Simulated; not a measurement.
# What a trial cell of Y4F3 relaxes into

Method: DFT PBE, scalar-relativistic, plane waves, PAW. Cutoff 420 eV, Gaussian smearing, Γ-centred meshes. Cell and atoms relax first on a coarse mesh, the cell is then made exact in the group found at 0.06 to 0.08 Å, and last on a converged mesh; the steps can't lower the symmetry of their start. No spin polarisation.

This trial cell of Y4F3 was written down by chemical analogy (I-43d, No. 220). Its size is a guess.

```cif
data_structure
_symmetry_space_group_name_H-M 'P 1'
_symmetry_Int_Tables_number 1
_cell_length_a 6.8589
_cell_length_b 6.8589
_cell_length_c 6.8589
_cell_angle_alpha 109.471
_cell_angle_beta 109.471
_cell_angle_gamma 109.471
_cell_volume 248.40
loop_
_atom_site_label
_atom_site_type_symbol
_atom_site_fract_x
_atom_site_fract_y
_atom_site_fract_z
_atom_site_occupancy
Y1 Y 0.50000 0.00000 0.83400 1
Y2 Y 0.00000 0.33400 0.50000 1
Y3 Y 0.33400 0.50000 0.00000 1
Y4 Y 0.00000 0.83400 0.50000 1
Y5 Y 0.83400 0.50000 0.00000 1
Y6 Y 0.50000 0.00000 0.33400 1
Y7 Y 0.66600 0.66600 0.66600 1
Y8 Y 0.16600 0.16600 0.16600 1
F1 F 0.12500 0.75000 0.87500 1
F2 F 0.75000 0.87500 0.12500 1
F3 F 0.62500 0.37500 0.25000 1
F4 F 0.87500 0.12500 0.75000 1
F5 F 0.37500 0.25000 0.62500 1
F6 F 0.25000 0.62500 0.37500 1
```

Energies over the elements count from the elements' standard structures at the same level (F₂ as a molecule), with no fitted energy shifts.

Task: Describe the relaxed structure.

Result: The symmetry stays I-43d (No. 220). The volume per atom grows by 26.3 %, from 17.7 to 22.4 Å³. The shortest distance goes from 2.74 Å (Y–F) to 2.32 Å (Y–F). The end is written in a standard setting, so origin, axes and order of atoms can differ from the start's. Conventional cell: a = 8.561 Å. Y has 3 F at 2.32 Å; around F lie 4 Y at 2.32 Å.

```cif
data_structure
_symmetry_space_group_name_H-M 'P 1'
_symmetry_Int_Tables_number 1
_cell_length_a 7.4142
_cell_length_b 7.4142
_cell_length_c 7.4142
_cell_angle_alpha 109.471
_cell_angle_beta 109.471
_cell_angle_gamma 109.471
_cell_volume 313.74
loop_
_atom_site_label
_atom_site_type_symbol
_atom_site_fract_x
_atom_site_fract_y
_atom_site_fract_z
_atom_site_occupancy
Y1 Y 0.50000 0.00000 0.06491 1
Y2 Y 0.00000 0.56491 0.50000 1
Y3 Y 0.56491 0.50000 0.00000 1
Y4 Y 0.00000 0.06491 0.50000 1
Y5 Y 0.06491 0.50000 0.00000 1
Y6 Y 0.50000 0.00000 0.56491 1
Y7 Y 0.43509 0.43509 0.43509 1
Y8 Y 0.93509 0.93509 0.93509 1
F1 F 0.12500 0.75000 0.87500 1
F2 F 0.75000 0.87500 0.12500 1
F3 F 0.62500 0.37500 0.25000 1
F4 F 0.87500 0.12500 0.75000 1
F5 F 0.37500 0.25000 0.62500 1
F6 F 0.25000 0.62500 0.37500 1
```

Task: Give its energy and gap.

Result: The energy over the elements is −2.09 eV/atom and the gap on the 6×6×6 mesh of the 14-atom cell is 0 eV (a metal).

The last run used Gaussian smearing of 0.10 eV. A structure relaxed within its symmetry needn't be a true minimum. Another cell of the same search, in P-42m, lies 89 meV/atom lower, so this cell isn't the stable form at this level.

Wall-clock times, where recorded: PBE single point (2 runs, 14 atoms), 72 to 90 s each; PBE cell relaxation (3 runs, 7 to 14 atoms), 80 s to 2.5 min each. They ran on one thread of Intel Xeon at 2.7 GHz. Launch command: `dft run input.yaml --threads 1 --pin off --max-ram 2560MiB --backend cpu --events-out ev --progress --plain --runs-dir out`. This isn't a like-for-like benchmark. The hosts were shared, so the times are rough. The program was a development build.
